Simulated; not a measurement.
A relaxation computed with an electronic-structure code, from input to last step.

```yaml
crystal:
  lattice:
    - [4.6305263596, 0.0, 0.0]
    - [-2.3152631798, 4.0101534603, 0.0]
    - [0.0, 0.0, 3.3206610127]
  atoms:
    - { symbol: Al, position: [0.0, 0.0, 0.0] }
    - { symbol: In, position: [0.3333333333, 0.6666666667, 0.4783] }
    - { symbol: In, position: [0.6666666667, 0.3333333333, 0.5217] }
basis:
  ecutwfc: 420
kpoints:
  mp_grid: { grid: [6, 6, 6] }
hamiltonian:
  xc: pbe
scf:
  occupations: { method: gaussian, width: 0.1 }
  lower_state_search: "off"
output:
  forces: true
  stress: true
  eigenvalues: true
relax:
  adjacent_minimum: "off"
  f_tol: 0.04
  max_steps: 70
  cell: { stress_tol: 0.4 }
```

```bash
dft run input.yaml --threads 1 --pin off --max-ram 2560MiB --backend cpu --events-out ev --progress --plain --runs-dir out
```

All numbers below come from DFT PBE, scalar-relativistic, plane waves, PAW.

Of 11 frames 10 are shown, positions in Å and forces in eV/Å; the SCF threshold varies from step to step. Steps run on the plane waves of an earlier cell, with a Pulay correction in the pressure. The basis is chosen afresh for the last frame, the zero of the energies, and at times for earlier ones too; energy and pressure step there, also at an unchanged geometry. Here that happened at step 11 (-2 meV/atom, 0.1 GPa); the frames before carry an error of that size.

```xyz
3
Lattice="4.6305 0.0000 0.0000 -2.3153 4.0102 0.0000 0.0000 0.0000 3.3207" Properties=species:S:1:pos:R:3:forces:R:3 pbc="T T T" step=1 free_energy_over_end_meV_per_atom=323.53 pressure_GPa=14.93
Al    0.0000    0.0000    0.0000    0.0000    0.0000    0.0000
In    0.0000    2.6734    1.5883    0.0000    0.0000   -0.1895
In    2.3153    1.3367    1.7324    0.0000    0.0000    0.1895
3
Lattice="4.8547 0.0000 0.0000 -2.4274 4.2043 0.0000 0.0000 0.0000 3.3643" Properties=species:S:1:pos:R:3:forces:R:3 pbc="T T T" step=2 free_energy_over_end_meV_per_atom=144.97 pressure_GPa=5.14
Al    0.0000    0.0000    0.0000    0.0000    0.0000    0.0000
In    0.0000    2.8029    1.5911    0.0000    0.0000   -0.1381
In    2.4274    1.4014    1.7733    0.0000    0.0000    0.1381
3
Lattice="5.0804 0.0000 0.0000 -2.5402 4.3998 0.0000 0.0000 0.0000 3.2172" Properties=species:S:1:pos:R:3:forces:R:3 pbc="T T T" step=3 free_energy_over_end_meV_per_atom=62.20 pressure_GPa=1.20
Al    0.0000    0.0000    0.0000    0.0000    0.0000    0.0000
In    0.0000    2.9332    1.4851    0.0000    0.0000   -0.1003
In    2.5402    1.4666    1.7321    0.0000    0.0000    0.1003
3
Lattice="5.2162 0.0000 0.0000 -2.6081 4.5174 0.0000 0.0000 0.0000 3.0588" Properties=species:S:1:pos:R:3:forces:R:3 pbc="T T T" step=4 free_energy_over_end_meV_per_atom=44.55 pressure_GPa=0.91
Al    0.0000    0.0000    0.0000    0.0000    0.0000    0.0000
In    0.0000    3.0116    1.3785    0.0000    0.0000   -0.0803
In    2.6081    1.5058    1.6804    0.0000    0.0000    0.0803
3
Lattice="5.1929 0.0000 0.0000 -2.5964 4.4972 0.0000 0.0000 0.0000 3.1181" Properties=species:S:1:pos:R:3:forces:R:3 pbc="T T T" step=5 free_energy_over_end_meV_per_atom=39.60 pressure_GPa=0.37
Al    0.0000    0.0000    0.0000    0.0000    0.0000    0.0000
In    0.0000    2.9981    1.3807    0.0000    0.0000   -0.1022
In    2.5964    1.4991    1.7374    0.0000    0.0000    0.1022
3
Lattice="5.1930 0.0000 0.0000 -2.5965 4.4973 0.0000 0.0000 0.0000 3.1446" Properties=species:S:1:pos:R:3:forces:R:3 pbc="T T T" step=7 free_energy_over_end_meV_per_atom=21.29 pressure_GPa=-0.23
Al    0.0000    0.0000    0.0000    0.0000    0.0000    0.0000
In    0.0000    2.9982    1.1897    0.0000    0.0000   -0.1543
In    2.5965    1.4991    1.9549    0.0000    0.0000    0.1543
3
Lattice="5.1877 0.0000 0.0000 -2.5939 4.4927 0.0000 0.0000 0.0000 3.1634" Properties=species:S:1:pos:R:3:forces:R:3 pbc="T T T" step=8 free_energy_over_end_meV_per_atom=13.34 pressure_GPa=-0.49
Al    0.0000    0.0000    0.0000    0.0000    0.0000    0.0000
In    0.0000    2.9951    1.1116    0.0000    0.0000   -0.1389
In    2.5939    1.4976    2.0518    0.0000    0.0000    0.1389
3
Lattice="5.1620 0.0000 0.0000 -2.5810 4.4705 0.0000 0.0000 0.0000 3.1830" Properties=species:S:1:pos:R:3:forces:R:3 pbc="T T T" step=9 free_energy_over_end_meV_per_atom=2.94 pressure_GPa=-0.32
Al    0.0000    0.0000    0.0000    0.0000    0.0000    0.0000
In    0.0000    2.9803    0.9305    0.0000    0.0000   -0.0131
In    2.5810    1.4902    2.2525    0.0000    0.0000    0.0131
3
Lattice="5.1610 0.0000 0.0000 -2.5805 4.4696 0.0000 0.0000 0.0000 3.1531" Properties=species:S:1:pos:R:3:forces:R:3 pbc="T T T" step=10 free_energy_over_end_meV_per_atom=2.26 pressure_GPa=0.12
Al    0.0000    0.0000    0.0000    0.0000    0.0000    0.0000
In    0.0000    2.9797    0.9093    0.0000    0.0000   -0.0017
In    2.5805    1.4899    2.2438    0.0000    0.0000    0.0017
3
Lattice="5.1610 0.0000 0.0000 -2.5805 4.4696 0.0000 0.0000 0.0000 3.1531" Properties=species:S:1:pos:R:3:forces:R:3 pbc="T T T" step=11 free_energy_over_end_meV_per_atom=0.00 pressure_GPa=0.24
Al    0.0000    0.0000    0.0000    0.0000    0.0000    0.0000
In    0.0000    2.9797    0.9093    0.0000    0.0000   -0.0023
In    2.5805    1.4899    2.2438    0.0000    0.0000    0.0023
```

The start puts this composition into another compound's structure type, which needn't suit it. At the end the space group is P-3m1 (tolerance 0.05 Å).

It took 2.2 min on 1 thread of Intel(R) Xeon(R) Processor @ 2.50GHz (Skylake/Cascade Lake), with other jobs on the host, peak memory 0.38 GiB.

The k mesh is coarse.